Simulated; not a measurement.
# TiSi₂Ni: rattling a relaxed structure

It was reached by relaxing an invented guess, and it needn't be the stable form of this composition.

Computed with an electronic-structure code, DFT PBE, scalar-relativistic, plane waves, PAW. Cutoff 420 eV; k points 10×8×8 on the computed 8-atom cell (Γ-centred); Gaussian smearing, width 0.10 eV; no spin polarisation.

The cell below (8 atoms, space group Pmn2_1 (No. 31)) is relaxed within its symmetry.

```
CELL_PARAMETERS angstrom
3.80848 0.00000 0.00000
0.00000 5.52218 0.00000
0.00000 0.00000 4.98704
ATOMIC_POSITIONS crystal
Ti 0.50000 0.08963 0.38594
Ti 0.00000 0.91037 0.88594
Si 0.00000 0.77088 0.39482
Si 0.00000 0.34779 0.60324
Si 0.50000 0.65221 0.10324
Si 0.50000 0.22912 0.89482
Ni 0.50000 0.60213 0.61599
Ni 0.00000 0.39787 0.11599
```

For the test it was strained at random (σ = 1.5 % a component), the atoms were moved at random (σ = 0.05 Å), and all was relaxed again on a coarse 6×4×4 mesh (in the run’s order of axes) with 0.20 eV smearing, with no symmetry imposed.

Trial moments died out on the coarse mesh, so the last step has no spin; another magnetic start might hold.

Problem. Does it come back?

Solution. It returns, within 1 meV/atom of the unmoved cell on that mesh and with the same symmetry when read at 0.1 Å. So it is stable against the distortions that fit this cell and that this random move excites. Modes that don't fit the cell aren't tested.

Wall time of the runs with 8 atoms in the input, where recorded: PBE single point (2 runs), 4.5 to 22 s each; PBE cell relaxation (2 runs), 51 to 96 s each. They ran on 4 threads of Arm Neoverse V1. Launch command: `dft run input.yaml --threads 4 --pin off --max-ram 8192MiB --backend cpu --events-out ev --progress --plain --runs-dir out`. This isn't a like-for-like benchmark. The hosts were shared with other jobs. The program was a development build.
